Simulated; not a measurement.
Method: DFT PBE, scalar-relativistic, plane waves, PAW. Settings: cutoff 420 eV, Γ-centred meshes spaced at most about 0.3 Å⁻¹, and about 0.25 Å⁻¹ or finer for metals (2π included), Gaussian smearing. No spin polarisation in the final relaxations.

Each of these unrelaxed guesses is relaxed in cell and atoms within its symmetry. A guess keeps its type if space group and coordination stay and the shape of the cell changes little (axis ratios within about 15 %, angles within 6°); the volume may change.

1. ScBSbP3

Space group P3m1 (No. 156). a = 4.007 Å, b = 4.007 Å, c = 9.976 Å, α = 90.00°, β = 90.00°, γ = 120.00°
```json
{"atom": "Sc", "site": "1b", "symmetry": "3m.", "x": "0.3333", "y": "0.6667", "z": "0.1783"}
{"atom": "B", "site": "1a", "symmetry": "3m.", "x": "0.0000", "y": "0.0000", "z": "0.5716"}
{"atom": "Sb", "site": "1c", "symmetry": "3m.", "x": "0.6667", "y": "0.3333", "z": "0.8064"}
{"atom": "P", "site": "1a", "symmetry": "3m.", "x": "0.0000", "y": "0.0000", "z": "0.2928"}
{"atom": "P", "site": "1a", "symmetry": "3m.", "x": "0.0000", "y": "0.0000", "z": "0.7662"}
{"atom": "P", "site": "1b", "symmetry": "3m.", "x": "0.3333", "y": "0.6667", "z": "0.7606"}
```

2. Zn2Cd3Te5

Space group I4/mmm (No. 139). a = 4.264 Å, b = 4.264 Å, c = 30.153 Å, α = 90.00°, β = 90.00°, γ = 90.00°
| atom | site | symmetry | x | y | z |
| --- | --- | --- | --- | --- | --- |
| Zn | 4e | 4mm | 0.0000 | 0.0000 | 0.2000 |
| Cd | 4e | 4mm | 0.5000 | 0.5000 | 0.1000 |
| Cd | 2a | 4/mmm | 0.0000 | 0.0000 | 0.0000 |
| Te | 4e | 4mm | 0.5000 | 0.5000 | 0.2000 |
| Te | 4e | 4mm | 0.5000 | 0.5000 | 0.4000 |
| Te | 2b | 4/mmm | 0.5000 | 0.5000 | 0.0000 |

3. Hf4Br

Space group I-43m (No. 217). a = 6.702 Å, b = 6.702 Å, c = 6.702 Å, α = 90.00°, β = 90.00°, γ = 90.00°
| atom | site | symmetry | x | y | z |
| --- | --- | --- | --- | --- | --- |
| Hf | 8c | .3m | 0.3732 | 0.3732 | 0.6268 |
| Br | 2a | -43m | 0.0000 | 0.0000 | 0.0000 |

4. InTeO2

Space group P4/mmm (No. 123). a = 3.871 Å, b = 3.871 Å, c = 5.483 Å, α = 90.00°, β = 90.00°, γ = 90.00°
| atom | site | symmetry | x | y | z |
| --- | --- | --- | --- | --- | --- |
| In | 1d | 4/mmm | 0.5000 | 0.5000 | 0.5000 |
| Te | 1a | 4/mmm | 0.0000 | 0.0000 | 0.0000 |
| O | 1b | 4/mmm | 0.0000 | 0.0000 | 0.5000 |
| O | 1c | 4/mmm | 0.5000 | 0.5000 | 0.0000 |

5. Si5O

Space group P-62m (No. 189). a = 4.683 Å, b = 4.683 Å, c = 4.909 Å, α = 90.00°, β = 90.00°, γ = 120.00°
```tsv
atom	site	symmetry	x	y	z
Si	3f	m2m	0.6929	0.0000	0.0000
Si	2c	-6..	0.3333	0.6667	0.0000
O	1a	-62m	0.0000	0.0000	0.0000
```

6. Al3Pt

Space group Fm-3m (No. 225). a = 6.206 Å, b = 6.206 Å, c = 6.206 Å, α = 90.00°, β = 90.00°, γ = 90.00°
| atom | site | symmetry | x | y | z |
| --- | --- | --- | --- | --- | --- |
| Al | 4b | m-3m | 0.5000 | 0.0000 | 0.0000 |
| Al | 8c | -43m | 0.2500 | 0.2500 | 0.7500 |
| Pt | 4a | m-3m | 0.0000 | 0.0000 | 0.0000 |

Problem. Which keep their type?

Solution. Guesses 2, 4 and 6 keep their type. Symmetry leaves only the cell edge free in guess 6, so these can't change.

| guess | kept | start group | end group | V start (Å³/atom) | V end | b/a and c/a, end over start | nearest neighbours start | nearest neighbours end |
| --- | --- | --- | --- | --- | --- | --- | --- | --- |
| 1 | no | P3m1 | P3m1 | 23.1 | 21.7 | 1.00, 0.95 | B 1, P 1/4/6, Sb 6, Sc 3 | B 2, P 1/6, Sb 6, Sc 3 |
| 2 | yes | I4/mmm | I4/mmm | 27.4 | 27.0 | 1.00, 0.99 | Cd 6, Te 6, Zn 6 | Cd 6, Te 6, Zn 6 |
| 3 | no | I-43m | Im-3m | 30.1 | 24.2 | - | Br 4, Hf 1 | Br 8, Hf 2 |
| 4 | yes | P4/mmm | P4/mmm | 20.5 | 16.4 | 1.00, 1.09 | In 6, O 6, Te 6 | In 6, O 6, Te 6 |
| 5 | no | P-62m | P-62m | 15.5 | 16.5 | 1.00, 0.38 | O 3, Si 3 | O 3, Si 1/5 |
| 6 | yes | Fm-3m | Fm-3m | 14.9 | 15.5 | 1.00, 1.00 | Al 8, Pt 8 | Al 8, Pt 8 |

Neighbours count within 15 % of an atom's shortest distance; end groups are read at 0.02 Å (0.05 Å in metals).

These runs have no spin–orbit coupling, which can matter for Hf, Pt, Sb and Te. In InTeO2 P4/mmm an odd number of electrons in the primitive cell allows no gap without spin; a larger cell or a magnetic state could open one. A magnetic state wasn't ruled out in cells without spin, among them InTeO2 P4/mmm. Cells relaxed within their symmetry can be saddle points.

In counts of neighbours, a slash parts the counts of unlike sites.

Timing: 6 of the runs behind this (PBE cell relaxation; inputs of 4 to 10 atoms) needed 29 s to 16 min of wall time each (median 3.9 min), on 1 to 4 threads of Intel Xeon at 2.5 GHz (Skylake/Cascade Lake). Launch command of the longest: `dft run input.yaml --threads 4 --pin off --max-ram 8192MiB --backend cpu --events-out ev --progress --plain --runs-dir out`. The hosts were shared, so the times are rough. The program was a development build.
